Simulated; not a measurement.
## 4 guesses for Al₃InSb₄ and where they end

Method: DFT PBE, scalar-relativistic, plane waves, PAW. Settings: cutoff 420 eV, Γ-centred meshes spaced at most about 0.3 Å⁻¹ (2π included), Gaussian smearing. No spin polarisation in the final relaxations.

Each guess was relaxed in cell and atoms at zero pressure, within the symmetry of its start. All energies are static (0 K, no zero-point motion). Coordination counts Sb atoms around Al and In (those within 1.25 times the shortest such distance or 1.15 times the sum of covalent radii). For orderings, «n of Z unlike» gives the unlike atoms among the Z nearest shared sites at the start, averaged over those sites.

```csv
guess,made from,start group,V start (Å³/atom),end group,V end (Å³/atom),coordination at the end,gap on mesh (eV),E over the lowest end (meV/atom)
1,"Al/In on zinc blende sites, 6.0 of 12 unlike",P-43m,24.1,P-43m,31.6,"Al 4, In 4",0.79,2
2,"Al/In on zinc blende sites, 5.0 of 12 unlike",Pmm2,24.1,Pmm2,31.6,"Al 4, In 4",0.73,0
3,"Al/In on zinc blende sites, 4.0 of 12 unlike",P-4m2,24.1,?,?,?,?,?
4,"Al/In on wurtzite sites, 3.0 of 12 unlike",P3m1,24.1,P3m1,31.6,"Al 4, In 4",0.54,14
```

Guess 3 as it starts:

Space group P-4m2 (No. 115). a = 4.085 Å, b = 4.085 Å, c = 11.553 Å, α = 90.00°, β = 90.00°, γ = 90.00°
```tsv
atom	site	symmetry	x	y	z
Al	1a	-4m2	0.0000	0.0000	0.0000
Al	2f	2mm.	0.5000	0.5000	0.2500
In	1d	-4m2	0.0000	0.0000	0.5000
Sb	2g	2mm.	0.5000	0.0000	0.1250
Sb	2g	2mm.	0.0000	0.5000	0.3750
```

Question: Fill in the missing row: what does this guess relax into, and where does it rank?

Answer: It ends in Al and In ordered on zinc blende sites, space group P-4m2 (No. 115), with a = 4.473 Å, c = 12.641 Å, 31.6 Å³/atom and a gap of 0.72 eV; its coordination is Al 4, In 4. It lies 3 meV/atom over the lowest end, within the noise of guess 1 and below guess 4. Counting Sb atoms around Al and In, this end and the lowest (guess 2) both have Al 4, In 4.

```cif
data_structure
_symmetry_space_group_name_H-M 'P 1'
_symmetry_Int_Tables_number 1
_cell_length_a 4.4725
_cell_length_b 4.4725
_cell_length_c 12.6406
_cell_angle_alpha 90.000
_cell_angle_beta 90.000
_cell_angle_gamma 90.000
_cell_volume 252.85
loop_
_atom_site_label
_atom_site_type_symbol
_atom_site_fract_x
_atom_site_fract_y
_atom_site_fract_z
_atom_site_occupancy
Al1 Al 0.00000 0.00000 0.00000 1
Al2 Al 0.50000 0.50000 0.24247 1
Al3 Al 0.50000 0.50000 0.75753 1
In1 In 0.00000 0.00000 0.50000 1
Sb1 Sb 0.50000 0.00000 0.12118 1
Sb2 Sb 0.00000 0.50000 0.36220 1
Sb3 Sb 0.50000 0.00000 0.63780 1
Sb4 Sb 0.00000 0.50000 0.87882 1
```

Formation energies are uncorrected and refer to the elements' standard structures at the same level.

Question: Is the lowest end bound against the elements?

Answer: Yes: its formation energy is −0.154 eV/atom. It lies below the elements, which doesn't yet make it stable against other compounds or structures.

Spin–orbit coupling, which can matter for Sb, is left out. Kohn–Sham gaps at this level usually fall short of measured ones. The missing spin–orbit coupling can work the other way here. Cells relaxed within their symmetry can be saddle points. A lower structure may well exist outside this small set. Some types were kept out of the candidates beforehand, so the set may lack a known form.

Run times: 4 of the runs behind this (PBE cell relaxation; inputs of 8 atoms) took 31 s to 5.5 min of wall time each, on one thread of Arm Neoverse V2. Launch command: `dft run input.yaml --threads 1 --pin off --max-ram 2560MiB --backend cpu --events-out ev --progress --plain --runs-dir out`. The hosts were shared with other jobs. The program was a development build.
